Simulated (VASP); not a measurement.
CsBr:

```
CELL_PARAMETERS angstrom
0.00000 3.54080 3.54080
3.54080 0.00000 3.54080
3.54080 3.54080 0.00000
ATOMIC_POSITIONS crystal
Cs 0.00000 0.00000 0.00000
Br 0.50000 0.50000 0.50000
```

The cell was built by a generator and needn't be a form met in nature.

```yaml
Program: VASP 6.6.1
Task: relaxation of cell and atoms
Functional: PBE
Potentials_or_basis: VASP PAW PBE potentials, release 64 (Cs_sv, Br)
Cutoff: 600 eV
k_mesh: 6 × 6 × 6
Occupations: fermi-dirac, width 0.1 eV
Spin: no spin polarisation
```

At the start: pressure 1.9 GPa; volume 44.39 Å³/atom.

How do energy, volume and symmetry change on relaxing?

Over 4 steps the energy falls by 31.8 meV/atom and the volume is 50.72 Å³/atom (+14.3 %); space group Fm-3m (No. 225, to 0.05 Å).

The path:
```tsv
step	energy change (eV)	largest force (eV/Å)	pressure (GPa)	volume (Å³)
1	0.0000	0.0000	1.89	88.78
2	-0.0530	0.0000	0.67	95.68
3	-0.0617	0.0000	-0.24	103.72
4	-0.0637	0.0000	-0.03	101.44
```

Final structure:
```
Cs Br
1.0
     0.00000    3.70158    3.70158
     3.70158    0.00000    3.70158
     3.70158    3.70158    0.00000
Cs Br
1 1
Direct
  0.00000 0.00000 0.00000
  0.50000 0.50000 0.50000
```

The PBE cell relaxation behind this (2 atoms in its input) took 38 s on one MPI rank of AMD EPYC 9R45 (Zen 5). The command was `mpirun -np 1 vasp_std > vasp.out`. The host was shared with other jobs, which can slow a run.
